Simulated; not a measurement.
Is this AlH3 structure a true minimum?

It was reached by relaxing an invented guess, and it needn't be the stable form of this composition.

Theory: DFT PBE, scalar-relativistic, plane waves, PAW. Settings: cutoff 420 eV, Γ-centred mesh 6×6×8 on the computed 12-atom cell, Gaussian smearing of 0.02 eV; no spin polarisation.

The cell below (12 atoms, space group P6/mmm (No. 191)) is relaxed within its symmetry.

```
CELL_PARAMETERS angstrom
6.58080 0.00000 0.00000
-3.29040 5.69914 0.00000
0.00000 0.00000 3.42976
ATOMIC_POSITIONS crystal
Al 0.50000 0.00000 0.00000
Al 0.50000 0.50000 0.00000
Al 0.00000 0.50000 0.00000
H 0.50000 0.00000 0.50000
H 0.58709 0.79355 0.00000
H 0.41291 0.20645 0.00000
H 0.20645 0.79355 0.00000
H 0.79355 0.20645 0.00000
H 0.50000 0.50000 0.50000
H 0.20645 0.41291 0.00000
H 0.79355 0.58709 0.00000
H 0.00000 0.50000 0.50000
```

For the test it was strained at random (σ = 1.5 % a component), the atoms were moved at random (σ = 0.05 Å), and all was relaxed again on a coarse 4×3×3 mesh (in the run’s order of axes) with 0.10 eV smearing, with no symmetry imposed.

Question: What happens?

Answer: It returns, within 1 meV/atom of the unmoved cell on that mesh and with the same symmetry when read at 0.1 Å (Cm at 0.01 Å, so small strains and shifts remain). So it is stable against the distortions that fit this cell and that this random move excites. Modes that don't fit the cell aren't tested.

Wall time of the runs with 12 atoms in the input, where recorded: PBE single point, 1.2 s; PBE cell relaxation (2 runs), 13 to 19 s each. They ran on one thread of Arm Neoverse V2. Launch command: `dft run input.yaml --threads 1 --pin off --max-ram 2048MiB --backend cpu --events-out ev --progress --plain --runs-dir out`. Each time covers all that its run computed. The hosts were shared with other jobs. The program was a development build.
